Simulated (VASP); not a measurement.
# BeTe: gap renormalisation by electron-phonon coupling, 8 variants

BeTe, F-43m (no. 216), 2 atoms in the cell. PBE, electron-phonon self-energy by perturbation theory (Fan-Migdal and Debye-Waller); PAW potentials Te, Be (PBE set).

| Variation | Zero-point change of the fundamental gap (meV) | Change of the fundamental gap at 300 K (meV) | Gap without the coupling (eV) | Time (s) |
|---|---|---|---|---|
| as recommended | -85.6 | -126.3 | 2.019 | 2797 |
| pseudo matrix elements (VDQ) | -86.8 | -128.7 | 2.019 | 2788 |
| adiabatic self-energy | -75.5 | -116.1 | 2.019 | 2787 |
| five broadenings in one run (0.005 eV shown) | -85.8 | -126.6 | 2.019 | 2784 |
| sums over more and more bands in one run (124 bands shown, pseudo matrix elements) | -85.6 | -126.3 | 2.019 | 2753 |
| acoustic sum rule applied otherwise | -85.6 | -126.3 | 2.019 | 2790 |
| no dipole term in the potential | -82.3 | -122.5 | 2.019 | 2771 |
| no dipole terms at all | -82.7 | -123.1 | 2.019 | 2772 |

Limits: Runs without spin-orbit coupling miss its shifts and splittings of the bands, which are large with heavy elements; the relaxation made the cell 7 % larger than the one given; in a polar crystal the result changes slowly with the q mesh; points of the mesh where the interpolated phonons come out imaginary (near Gamma, with a small supercell) are skipped; the supercell of the potential isn't shown to be converged; the gap is that between points of the mesh, which can miss the true band edges, and the mesh isn't shown to be converged.

## Input of the first row

INCAR.step1:
```
SYSTEM = BeTe
PREC = Accurate
ENCUT = 330
EDIFF = 1E-8
LREAL = .FALSE.
LASPH = .TRUE.
LWAVE = .FALSE.
LCHARG = .FALSE.
ALGO = Normal
NELM = 100
ISMEAR = 0
SIGMA = 0.01
EFERMI = MIDGAP
GGA = PE
IBRION = 2
ISIF = 3
NSW = 60
EDIFFG = -0.001
```

INCAR.step2, as INCAR.step1 but for:
```
- IBRION = 2
- ISIF = 3
- NSW = 60
- EDIFFG = -0.001
+ LEPSILON = .TRUE.
```

INCAR.step3:
```
SYSTEM = BeTe
PREC = Accurate
ENCUT = 330
EDIFF = 1E-7
LREAL = .FALSE.
LASPH = .TRUE.
LWAVE = .FALSE.
LCHARG = .FALSE.
ALGO = Normal
NELM = 100
ISMEAR = 0
SIGMA = 0.01
EFERMI = MIDGAP
GGA = PE
IBRION = 6
NFREE = 2
POTIM = 0.015
NSW = 1
ELPH_POT_GENERATE = .TRUE.
ELPH_POT_LATTICE = 0.0000000000 2.8342265536 2.8342265536 2.8342265536 0.0000000000 2.8342265536 2.8342265536 2.8342265536 0.0000000000
PHON_DIELECTRIC = 7.44631 0.00000 0.00000 0.00000 7.44631 0.00000 0.00000 0.00000 7.44631
PHON_BORN_CHARGES = -1.35875 0.00000 0.00000 0.00000 -1.35875 0.00000 0.00000 0.00000 -1.35875 1.35875 0.00000 0.00000 0.00000 1.35875 0.00000 0.00000 0.00000 1.35875
KPAR = 2
```

INCAR.step4:
```
SYSTEM = BeTe
PREC = Accurate
ENCUT = 330
EDIFF = 1E-8
LREAL = .FALSE.
LASPH = .TRUE.
LWAVE = .FALSE.
LCHARG = .FALSE.
ALGO = Normal
NELM = 100
ISMEAR = 0
SIGMA = 0.01
EFERMI = MIDGAP
GGA = PE
ELPH_MODE = RENORM
ELPH_IGNORE_IMAG_PHONONS = .TRUE.
ELPH_SELFEN_TEMPS = 0 100 200 300 400 500 600
ELPH_SELFEN_DELTA = 0.01
KPAR = 8
ELPH_NBANDS = -2
```

KPOINTS.step1:
```
k-points
0
Gamma
  9 9 9
```

KPOINTS.step2:
```
k-points
0
Gamma
  10 10 10
```

KPOINTS.step3:
```
Automatic mesh
0
Gamma
  2 2 2
  0 0 0
```

KPOINTS.step4:
```
k-points
0
Gamma
  6 6 6
```

KPOINTS_ELPH:
```
Automatic mesh
0
Gamma
  6 6 6
  0 0 0
```

POSCAR.step1:
```
BeTe
1.0
    0.0000000000      2.7700000000      2.7700000000
    2.7700000000      0.0000000000      2.7700000000
    2.7700000000      2.7700000000      0.0000000000
Te Be
1 1
Direct
    0.7500000000      0.7500000000      0.7500000000
    0.0000000000      0.0000000000      0.0000000000
```

POSCAR.step2:
```
Te Be
 1.0000000000000000
    -0.0000000000000000    2.8342265535705633    2.8342265535705633
     2.8342265535705633   -0.0000000000000000    2.8342265535705633
     2.8342265535705633    2.8342265535705633    0.0000000000000000
 Te  Be
   1   1
Direct
  0.7500000000000003  0.7500000000000003  0.7499999999999998
  0.0000000000000000  0.0000000000000000 -0.0000000000000000
```

POSCAR.step3:
```
Te Be
 1.0000000000000000
     0.0000000000000000    8.5026796607116903    8.5026796607116903
     8.5026796607116903    0.0000000000000000    8.5026796607116903
     8.5026796607116903    8.5026796607116903    0.0000000000000000
 Te  Be
  27  27
Direct
  0.2500000000000000  0.2500000000000000  0.2500000000000000
  0.2500000000000002  0.2500000000000002  0.5833333333333333
  0.2500000000000002  0.2500000000000002  0.9166666666666665
  0.2499999999999999  0.5833333333333333  0.2500000000000001
  0.2500000000000002  0.5833333333333334  0.5833333333333333
  0.2500000000000002  0.5833333333333334  0.9166666666666665
  0.2499999999999998  0.9166666666666665  0.2500000000000002
  0.2500000000000002  0.9166666666666666  0.5833333333333333
  0.2500000000000002  0.9166666666666666  0.9166666666666665
  0.5833333333333333  0.2499999999999999  0.2500000000000001
  0.5833333333333334  0.2500000000000002  0.5833333333333333
  0.5833333333333334  0.2500000000000002  0.9166666666666665
  0.5833333333333333  0.5833333333333333  0.2500000000000001
  0.5833333333333334  0.5833333333333334  0.5833333333333333
  0.5833333333333334  0.5833333333333334  0.9166666666666665
  0.5833333333333331  0.9166666666666665  0.2500000000000002
  0.5833333333333334  0.9166666666666666  0.5833333333333333
  0.5833333333333334  0.9166666666666666  0.9166666666666665
  0.9166666666666665  0.2499999999999998  0.2500000000000002
  0.9166666666666666  0.2500000000000002  0.5833333333333333
  0.9166666666666666  0.2500000000000002  0.9166666666666665
  0.9166666666666665  0.5833333333333331  0.2500000000000002
  0.9166666666666666  0.5833333333333334  0.5833333333333333
  0.9166666666666666  0.5833333333333334  0.9166666666666665
  0.9166666666666665  0.9166666666666665  0.2500000000000002
  0.9166666666666666  0.9166666666666666  0.5833333333333333
  0.9166666666666666  0.9166666666666666  0.9166666666666665
  0.0000000000000000  0.0000000000000000 -0.0000000000000000
  0.0000000000000000  0.0000000000000000  0.3333333333333333
  0.0000000000000000  0.0000000000000000  0.6666666666666666
  0.0000000000000000  0.3333333333333333 -0.0000000000000000
 -0.0000000000000001  0.3333333333333333  0.3333333333333334
 -0.0000000000000001  0.3333333333333333  0.6666666666666667
  0.0000000000000000  0.6666666666666666 -0.0000000000000000
  0.0000000000000001  0.6666666666666667  0.3333333333333333
 -0.0000000000000001  0.6666666666666665  0.6666666666666667
  0.3333333333333333  0.0000000000000000 -0.0000000000000000
  0.3333333333333333 -0.0000000000000001  0.3333333333333334
  0.3333333333333333 -0.0000000000000001  0.6666666666666667
  0.3333333333333333  0.3333333333333333 -0.0000000000000000
  0.3333333333333333  0.3333333333333333  0.3333333333333333
  0.3333333333333333  0.3333333333333333  0.6666666666666667
  0.3333333333333333  0.6666666666666666 -0.0000000000000000
  0.3333333333333331  0.6666666666666665  0.3333333333333335
  0.3333333333333334  0.6666666666666666  0.6666666666666666
  0.6666666666666666  0.0000000000000000 -0.0000000000000000
  0.6666666666666667  0.0000000000000001  0.3333333333333333
  0.6666666666666665 -0.0000000000000001  0.6666666666666667
  0.6666666666666666  0.3333333333333333 -0.0000000000000000
  0.6666666666666665  0.3333333333333331  0.3333333333333335
  0.6666666666666666  0.3333333333333334  0.6666666666666666
  0.6666666666666666  0.6666666666666666 -0.0000000000000000
  0.6666666666666666  0.6666666666666666  0.3333333333333334
  0.6666666666666666  0.6666666666666666  0.6666666666666666
```

Commands (each step's output is kept before the next begins):
```
cat potpaw_PBE.64/Te/POTCAR potpaw_PBE.64/Be/POTCAR > POTCAR
cp INCAR.step1 INCAR
cp KPOINTS.step1 KPOINTS
cp POSCAR.step1 POSCAR
mpirun -np 8 vasp_std > vasp.out
cp CONTCAR POSCAR
cp INCAR.step2 INCAR
cp KPOINTS.step2 KPOINTS
cp POSCAR.step2 POSCAR
mpirun -np 8 vasp_std > vasp.out
cp INCAR.step3 INCAR
cp KPOINTS.step3 KPOINTS
cp POSCAR.step3 POSCAR
mpirun -np 8 vasp_std > vasp.out
cp CONTCAR_ELPH POSCAR
cp INCAR.step4 INCAR
cp KPOINTS.step4 KPOINTS
mpirun -np 8 vasp_std > vasp.out
```

Changes of the last row against the first:
```
(step 4)
+ ELPH_LR = 0
+ IFC_LR = 0
```

VASP 6.6.1 took 2797 s on 8 cores (Intel Xeon Platinum 8259CL @ 2.50GHz (Skylake/Cascade Lake)), a shared host.
